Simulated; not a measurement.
**Sb started on a Ge site in diamond Ge, 128 atoms, charge +2**

All numbers come from an electronic-structure code (PAW, plane waves, no spin–orbit coupling) at the single k point (¼, ¼, ¼) without its symmetry partners. The atoms were relaxed with PBEsol in a fixed cell; other functionals are single points on those atoms unless said otherwise. The valence top and gap of the host come from its small cell on a dense mesh, with the band extrema sought between the mesh points, lined up by the mean potential, PBEsol gap 0.00 eV, r²SCAN gap 0.35 eV. The charge correction uses an assumed dielectric constant of 16.0.

Cell: a = 16.053 Å, b = 16.053 Å, c = 16.053 Å, α = 60.00°, β = 60.00°, γ = 60.00°.

Nearest atoms after relaxation, from the placed atom (for vacancies from the middle of the vacant sites): Ge at 2.62 Å, Ge at 2.63 Å, Ge at 2.63 Å, Ge at 2.63 Å.

Chemical potentials μ are those of reference phases of the elements at zero temperature by the same functional (the usual solids, diamond for C, grey Sn, and the molecules H2, N2, O2, F2, Cl2, Br2 and S8).

| functional | E(defect) − E(host) − Σ nμ + q·E_VBM (eV) | monopole (eV) | alignment (eV) | formation energy at E_F = VBM (eV) | moment (μB) | wall time, shared host |
| --- | --- | --- | --- | --- | --- | --- |
| PBEsol | 0.50 | 0.36 | 0.02 | 0.88 | 0.0 | 19 s on NVIDIA GB200 (relaxation) |

(1) Estimate the formation energy and moment that r²SCAN gives on these atoms.

r²SCAN one-electron levels near the gap (the ten most localised at most), from the host's valence top, not corrected for the charge's images:

| level (eV) | spin | filling | atoms sharing it | element of the atom with most weight |
| --- | --- | --- | --- | --- |
| -0.09 | up | 0.92 | 127.2 | spread |
| -0.09 | down | 0.92 | 127.2 | spread |
| -0.07 | up | 0.59 | 127.2 | spread |
| -0.07 | down | 0.58 | 127.2 | spread |
| 0.49 | up | 0.00 | 126.3 | spread |
| 0.49 | down | 0.00 | 126.3 | spread |

The charge may sit partly in a band of the host, at the cell's one k point and not at the band edge; then the formation energy is too high and the charge correction doesn't apply as it stands.

One k point and a cell of this size can leave errors of several tenths of an eV in such numbers.

Answers

(1) 0.78 eV at E_F = VBM (0.39 eV before the monopole term 0.36 eV and the alignment 0.03 eV), moment 0.0 μB.
